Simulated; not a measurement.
Two states of MnO

```
CELL_PARAMETERS angstrom
4.44187 2.22093 2.22093
2.22093 4.44187 2.22093
2.22093 2.22093 4.44187
ATOMIC_POSITIONS crystal
Mn 0.00000 0.00000 0.00000
Mn 0.50000 0.50000 0.50000
O 0.25000 0.25000 0.25000
O 0.75000 0.75000 0.75000
```

Level: PBE, with U_eff = 5.43 eV on Mn d (all-electron-ortho-atomic projectors); 420 eV; 7×7×7 Γ-centred mesh; fermi-dirac occupations (width 0.0768 eV); the program, fixed geometry.

State A: Mn1 up, Mn2 up (collinear spin). State B: Mn1 up, Mn2 down (collinear spin).

Question: Which state is lower, and how do they differ?

Answer: State B is lower by 29.5 meV an atom at zero smearing.

```tsv
state	free energy (meV/atom)	largest moment in a small sphere (μB)	net moment (μB/cell)	gap on mesh (eV)	pressure (GPa)	largest force (eV/Å)
A	29.4	4.30	10.00	0.37	11.6	0.00
B	0.0	4.27	0.00	1.99	9.4	0.00
```

Origin: a known structure type with other elements, at an estimated volume, so it need not be a known compound. Caveats: an odd or shifted mesh can miss the band edges, so this level's true gap may be smaller; atoms or cell far from equilibrium.

Time and hardware: of two timed runs behind this (inputs of 4 atoms), the shorter took 34 s of wall time and the longer 35 s, on one thread (processor not recorded). The program was a development build.
